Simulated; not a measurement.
# SrGaSiH: the cost of one run

Program: an electronic-structure code. Level of theory: DFT PBEsol, scalar-relativistic, plane waves, PAW. These are calculated values, not measurements.

**1. The structure to begin with**

The structure is trigonal, space group P3m1 (No. 156). Conventional cell: a = 4.149 Å, b = 4.149 Å, c = 4.844 Å, α = 90.00°, β = 90.00°, γ = 120.00°. Around Sr (site symmetry 3m) lie 3 H at 2.43 Å. Around Ga (site symmetry 3m) lie 1 H at 1.76 Å and 3 Si at 2.45 Å. Si (site symmetry 3m) has 3 Ga at 2.45 Å as nearest neighbours. H (site symmetry 3m) is surrounded by 1 Ga at 1.76 Å and 3 Sr at 2.43 Å.

Structure file:

```
Sr Ga Si H
1.0
     4.14923    0.00000    0.00000
    -2.07461    3.59334    0.00000
     0.00000    0.00000    4.84383
Sr Ga Si H
1 1 1 1
Cartesian
  0.0000 0.0000 4.8267
  2.0746 1.1978 2.6487
  0.0000 2.3956 2.1519
  2.0746 1.1978 4.4047
```

This cell was relaxed beforehand with the same method: volume 18.05 Å³/atom, gap on the mesh 0.27 eV.

**2. The scan: an axial (c/a) deformation path**

At fixed volume and fractional coordinates, lengths along (0.000, 0.000, 1.000) are scaled against those across it; ρ is that ratio over its starting value.

**3. Point ρ = 0.850**

input.yaml

```yaml
crystal:
  lattice:
    - [4.3802040757, 0.0, 0.0]
    - [-2.1901020379, 3.7933680033, 0.0]
    - [0.0, 0.0, 4.3464510138]
  atoms:
    - { symbol: Sr, position: [0.0, 0.0, 0.9964577772] }
    - { symbol: Ga, position: [0.6666666667, 0.3333333333, 0.5468269202] }
    - { symbol: Si, position: [0.3333333333, 0.6666666667, 0.444262915] }
    - { symbol: H, position: [0.6666666667, 0.3333333333, 0.9093523876] }
basis:
  ecutwfc: 420
kpoints:
  mp_grid: { grid: [12, 12, 8] }
hamiltonian:
  xc: pbesol
scf:
  occupations: { method: gaussian, width: 0.03 }
output:
  forces: true
  stress: true
  eigenvalues: true
```

On the command line:

```
> dft run input.yaml --threads 1 --pin off --max-ram 2560MiB --backend cpu --events-out ev --progress --plain --runs-dir out
```

What time and memory should one allow on 1 thread of Intel Xeon at 2.50GHz (Skylake/Cascade Lake), shared host?

About 49 s, with a peak of 0.49 GiB.
